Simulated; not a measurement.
## Is this Li3C structure a true minimum?

These are results of DFT PBE, scalar-relativistic, plane waves, PAW, not measurements. Plane waves to 420 eV, a k mesh through Γ of 16×16×16 on the computed 4-atom cell and Gaussian smearing (0.10 eV); no spin polarisation.

The cell below (4 atoms, Fm-3m (No. 225)) is relaxed within its symmetry. It is a trial structure, and others of Li3C can lie lower.

```
Li C
1.0
     0.00000    2.64047    2.64047
     2.64047    0.00000    2.64047
     2.64047    2.64047    0.00000
Li C
3 1
Direct
  0.50000 0.50000 0.50000
  0.25000 0.25000 0.25000
  0.75000 0.75000 0.75000
  0.00000 0.00000 0.00000
```

For the test a repeat of it with 8 atoms was strained at random by about 1.5 %, the atoms were moved at random (σ = 0.15 Å), and all was relaxed without symmetry on a coarse k mesh with 0.1 eV smearing.

For metals, differences of a few meV/atom aren't resolved.

Question: Does it come back?

Answer: It returns to Fm-3m (No. 225), within 1 meV/atom of the start's energy. So it is a local minimum, stable against the distortions that fit this cell and this draw; softer or longer ones aren't excluded.

Cost: 3 runs of about 3.4 core-minutes in all, on Arm Neoverse V2 (shared hosts).